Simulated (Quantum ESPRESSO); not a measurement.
# ZrAs (P6/mmm) in Quantum ESPRESSO: equation of state

Aim: energy against volume of ZrAs in PBE, for its equilibrium volume and stiffness.

Program: Quantum ESPRESSO 7.5. These are calculated values, not measurements. Logs are shortened: lines on timing, memory, paths and dates and some standing lists are left out, and cuts for length are marked.

## 1. The crystal as given

The structure is hexagonal, space group P6/mmm (No. 191). The conventional cell has a = 3.104 Å, b = 3.104 Å, c = 5.401 Å, α = 90.00°, β = 90.00°, γ = 120.00°. Zr (site symmetry 6/mmm) is surrounded by 2 As at 2.70 Å and 6 Zr at 3.10 Å. Around As (site symmetry 6/mmm) lie 2 Zr at 2.70 Å and 6 As at 3.10 Å.

The cell was built by a generator and needn't be a form met in nature.

## 2. Single point, PBE, 21.18 Å³/atom

File pw.in:

```
&CONTROL
  calculation = 'scf'
  prefix = 'pwscf'
  outdir = './tmp'
  pseudo_dir = './pseudo'
  tprnfor = .true.
  tstress = .true.
  disk_io = 'nowf'
/
&SYSTEM
  ibrav = 0
  nat = 2
  ntyp = 2
  ecutwfc = 55
  ecutrho = 440
  nbnd = 15
  occupations = 'smearing'
  smearing = 'fd'
  degauss = 0.00367493
/
&ELECTRONS
  conv_thr = 4d-10
  electron_maxstep = 120
  mixing_beta = 0.5
/
ATOMIC_SPECIES
Zr    91.2240 Zr_pbe_v1.uspp.F.UPF
As    74.9216 As.pbe-n-rrkjus_psl.0.2.UPF
CELL_PARAMETERS angstrom
   3.0404393642    0.0000000000    0.0000000000
  -1.5202196821    2.6330980726    0.0000000000
   0.0000000000    0.0000000000    5.2908229401
ATOMIC_POSITIONS crystal
Zr     0.0000000000    0.0000000000    0.0000000000
As     0.0000000000    0.0000000000    0.5000000000
K_POINTS automatic
10 10 5 0 0 0
```

Potentials or basis: SSSP 1.3 efficiency PBE.

The run is started by

```console
$ OMP_NUM_THREADS=1 pw.x -in pw.in > pw.out
```

pw.out:

```text
This program is part of the open-source Quantum ESPRESSO suite
     for quantum simulation of materials; please cite
[... 9 lines left out ...]
     --------------------
     sticks:   dense  smooth     PW     G-vecs:    dense   smooth      PW
     Sum        1003     499    151                44545    15737    2623

     Using Slab Decomposition

     bravais-lattice index     =            0
     lattice parameter (alat)  =       5.7456  a.u.
     unit-cell volume          =     285.8401 (a.u.)^3
     number of atoms/cell      =            2
     number of atomic types    =            2
     number of electrons       =        17.00
     number of Kohn-Sham states=           15
     kinetic-energy cutoff     =      55.0000  Ry
     charge density cutoff     =     440.0000  Ry
     scf convergence threshold =      4.0E-10
     mixing beta               =       0.5000
     number of iterations used =            8  plain     mixing
     Exchange-correlation= PBE
                           (   1   4   3   4   0   0   0)

     celldm(1)=   5.745598  celldm(2)=   0.000000  celldm(3)=   0.000000
     celldm(4)=   0.000000  celldm(5)=   0.000000  celldm(6)=   0.000000

     crystal axes: (cart. coord. in units of alat)
               a(1) = (   1.000000   0.000000   0.000000 )
               a(2) = (  -0.500000   0.866026   0.000000 )
               a(3) = (   0.000000   0.000000   1.740151 )

     reciprocal axes: (cart. coord. in units 2 pi/alat)
               b(1) = (  1.000000  0.577350 -0.000000 )
               b(2) = (  0.000000  1.154700  0.000000 )
               b(3) = (  0.000000 -0.000000  0.574663 )

     PseudoPot. # 1 for Zr read from file:
     Zr_pbe_v1.uspp.F.UPF
     Pseudo is Ultrasoft + core correction, Zval = 12.0
     Generated by new atomic code, or converted to UPF format
     Using radial grid of  887 points,  6 beta functions with:
                l(1) =   0
                l(2) =   0
                l(3) =   1
                l(4) =   1
                l(5) =   2
                l(6) =   2
     Q(r) pseudized with  6 coefficients,  rinner =    1.200   1.200   1.200
                                                       1.200   1.200

     PseudoPot. # 2 for As read from file:
     As.pbe-n-rrkjus_psl.0.2.UPF
     Pseudo is Ultrasoft + core correction, Zval =  5.0
     Generated using "atomic" code by A. Dal Corso  v.5.0.99 svn rev. 10869
     Using radial grid of 1209 points,  4 beta functions with:
                l(1) =   0
                l(2) =   0
                l(3) =   1
                l(4) =   1
     Q(r) pseudized with 0 coefficients

     atomic species   valence    mass     pseudopotential
     Zr               12.00    91.22400     Zr( 1.00)
     As                5.00    74.92160     As( 1.00)

     24 Sym. Ops., with inversion, found

   Cartesian axes

     site n.     atom                  positions (alat units)
         1        Zr     tau(   1) = (   0.0000000   0.0000000   0.0000000  )
         2        As     tau(   2) = (   0.0000000   0.0000000   0.8700754  )

     number of k points=    42  Fermi-Dirac smearing, width (Ry)=  0.0037
                       cart. coord. in units 2pi/alat
        k(    1) = (   0.0000000   0.0000000   0.0000000), wk =   0.0040000
        k(    2) = (   0.0000000   0.0000000   0.1149326), wk =   0.0080000
        k(    3) = (   0.0000000   0.0000000   0.2298651), wk =   0.0080000
        k(    4) = (   0.0000000   0.1154700   0.0000000), wk =   0.0240000
        k(    5) = (   0.0000000   0.1154700   0.1149326), wk =   0.0480000
        k(    6) = (   0.0000000   0.1154700   0.2298651), wk =   0.0480000
[... 34 lines left out ...]
        k(   41) = (   0.3000000   0.5196152   0.1149326), wk =   0.0480000
        k(   42) = (   0.3000000   0.5196152   0.2298651), wk =   0.0480000

     Dense  grid:    44545 G-vectors     FFT dimensions: (  40,  40,  72)

     Smooth grid:    15737 G-vectors     FFT dimensions: (  27,  27,  48)

     Initial potential from superposition of free atoms

     starting charge      16.9976, renormalised to      17.0000

     negative rho (up, down):  5.953E-02 0.000E+00
     Starting wfcs are   17 randomized atomic wfcs

     Self-consistent Calculation

     iteration #  1     ecut=    55.00 Ry     beta= 0.50
     Davidson diagonalization with overlap
     ethr =  1.00E-02,  avg # of iterations =  4.2

     negative rho (up, down):  5.932E-02 0.000E+00

     total energy              =    -117.20664633 Ry
     estimated scf accuracy    <       0.23270066 Ry

     iteration #  2     ecut=    55.00 Ry     beta= 0.50
     Davidson diagonalization with overlap
     ethr =  1.37E-03,  avg # of iterations =  2.7
[... 60 lines left out ...]
     iteration #  9     ecut=    55.00 Ry     beta= 0.50
     Davidson diagonalization with overlap
     ethr =  6.68E-12,  avg # of iterations =  2.8

     negative rho (up, down):  6.015E-02 0.000E+00

     End of self-consistent calculation

          k = 0.0000 0.0000 0.0000 (  1979 PWs)   bands (ev):

   -37.0386 -15.2346 -14.4692 -14.4692  -1.5255   7.9855   8.2191  12.9544
    12.9544  13.8264  15.5431  15.5431  16.3310  16.3310  20.4081

          k = 0.0000 0.0000 0.1149 (  1962 PWs)   bands (ev):

   -37.0386 -15.2398 -14.4691 -14.4691  -1.3861   6.8881   8.6987  12.9595
    12.9595  14.7801  15.0340  15.0340  17.0452  17.0452  20.2209
[... 58 lines left out ...]
   -36.8818 -15.5286 -15.0622 -14.7127   1.2382   7.2100   9.1623   9.7772
    11.2884  13.2459  14.5063  15.3662  16.7881  17.0533  19.1713

          k = 0.0000 0.4619 0.2299 (  1985 PWs)   bands (ev):

   -36.8818 -15.5282 -15.0672 -14.7126   1.4888   6.9977   8.2966   9.7287
    12.2281  12.8051  13.6289  16.3258  17.0245  18.5974  19.0176

          k = 0.0000-0.5774 0.0000 (  1966 PWs)   bands (ev):

   -36.8649 -15.6331 -15.0402 -14.7378   1.6546   6.5241   9.3693   9.9985
    11.1025  13.6694  14.4261  15.2840  15.9213  17.7825  19.5112

          k = 0.0000-0.5774 0.1149 (  1978 PWs)   bands (ev):

   -36.8649 -15.6328 -15.0431 -14.7377   1.8125   6.3256   9.2750  10.1561
    10.5987  13.0954  15.2662  15.3323  16.7672  17.7830  18.9508

          k = 0.0000-0.5774 0.2299 (  1980 PWs)   bands (ev):

   -36.8649 -15.6323 -15.0477 -14.7375   2.1017   6.0674   8.6039   9.6418
    11.9549  12.6548  13.9354  16.2298  17.7839  18.3766  18.9769

          k = 0.1000 0.1732 0.0000 (  1969 PWs)   bands (ev):

   -36.9927 -15.1832 -14.7899 -14.5520  -0.9610   8.3371   9.1791  12.0165
    12.9734  13.9959  14.1300  14.6194  15.1156  15.1191  22.0769

          k = 0.1000 0.1732 0.1149 (  1961 PWs)   bands (ev):
[... 106 lines left out ...]
   -36.8461 -15.3855 -15.1658 -15.0220   2.2911   7.5497   8.6243  10.3833
    11.4332  11.5257  12.8679  12.8965  16.8251  19.7494  20.9278

          k = 0.3000 0.5196 0.2299 (  1965 PWs)   bands (ev):

   -36.8461 -15.3851 -15.1655 -15.0263   2.5859   7.3238   8.4319   9.1851
    11.3830  11.8970  13.1716  13.8898  18.1489  18.3465  19.3500

     the Fermi energy is    11.7465 ev

!    total energy              =    -117.32117941 Ry
     estimated scf accuracy    <          3.4E-10 Ry
     smearing contrib. (-TS)   =      -0.00118229 Ry
     internal energy E=F+TS    =    -117.31999712 Ry

     The total energy is F=E-TS. E is the sum of the following terms:
     one-electron contribution =     -27.29460135 Ry
     hartree contribution      =      20.57007157 Ry
     xc contribution           =     -27.03992273 Ry
     ewald contribution        =     -83.55554460 Ry

     convergence has been achieved in   9 iterations

     negative rho (up, down):  6.015E-02 0.000E+00

     Forces acting on atoms (cartesian axes, Ry/au):

     atom    1 type  1   force =    -0.00000000    0.00000000    0.00000000
     atom    2 type  2   force =     0.00000000    0.00000000   -0.00000000

     Total force =     0.000000     Total SCF correction =     0.000000

     Computing stress (Cartesian axis) and pressure

     negative rho (up, down):  6.015E-02 0.000E+00
          total   stress  (Ry/bohr**3)                   (kbar)     P=       57.50
   0.00032583  -0.00000000   0.00000000           47.93       -0.00        0.00
  -0.00000000   0.00032583  -0.00000000           -0.00       47.93       -0.00
   0.00000000   0.00000000   0.00052093            0.00        0.00       76.63

=------------------------------------------------------------------------------=
   JOB DONE.
=------------------------------------------------------------------------------=
```

It took 21 s on 1 thread of Arm Neoverse V1, shared host; peak memory 0.22 GiB.

Results:

* Free energy: -1596.2360 eV
* Pressure: 5.7 GPa
* Band gap on the k mesh: none (metal or under the smearing width)

## 3. Single point, PBE, 21.63 Å³/atom

pw.in, as its differences from that of step 2:

```diff
@@ -29,5 +29,5 @@
 CELL_PARAMETERS angstrom
-   3.0404393642    0.0000000000    0.0000000000
-  -1.5202196821    2.6330980726    0.0000000000
-   0.0000000000    0.0000000000    5.2908229401
+   3.0618516145    0.0000000000    0.0000000000
+  -1.5309258073    2.6516416278    0.0000000000
+   0.0000000000    0.0000000000    5.3280834842
 ATOMIC_POSITIONS crystal
```

Potentials or basis: SSSP 1.3 efficiency PBE.

The run is started by

```console
$ OMP_NUM_THREADS=1 pw.x -in pw.in > pw.out
```

It took 21 s on 1 thread of Arm Neoverse V1, shared host; peak memory 0.22 GiB.

Results (log left out):

```yaml
Free_energy: -1596.2625 eV
Pressure: 3.7 GPa
Band_gap_on_the_k_mesh: none (metal or under the smearing width)
```

## 4. Single point, PBE, 22.08 Å³/atom

pw.in, as its differences from that of step 3:

```diff
@@ -29,5 +29,5 @@
 CELL_PARAMETERS angstrom
-   3.0618516145    0.0000000000    0.0000000000
-  -1.5309258073    2.6516416278    0.0000000000
-   0.0000000000    0.0000000000    5.3280834842
+   3.0829684999    0.0000000000    0.0000000000
+  -1.5414842499    2.6699293893    0.0000000000
+   0.0000000000    0.0000000000    5.3648300487
 ATOMIC_POSITIONS crystal
```

The run is started by

```console
$ OMP_NUM_THREADS=1 pw.x -in pw.in > pw.out
```

Run time: 22 s. Hardware: 1 thread of Arm Neoverse V1, shared host; peak memory 0.22 GiB.

The run converged. Its results:

```
Free energy            : -1596.2778 eV
Pressure               : 1.8 GPa
Band gap on the k mesh : none (metal or under the smearing width)
```

[end of part 1 of 2]
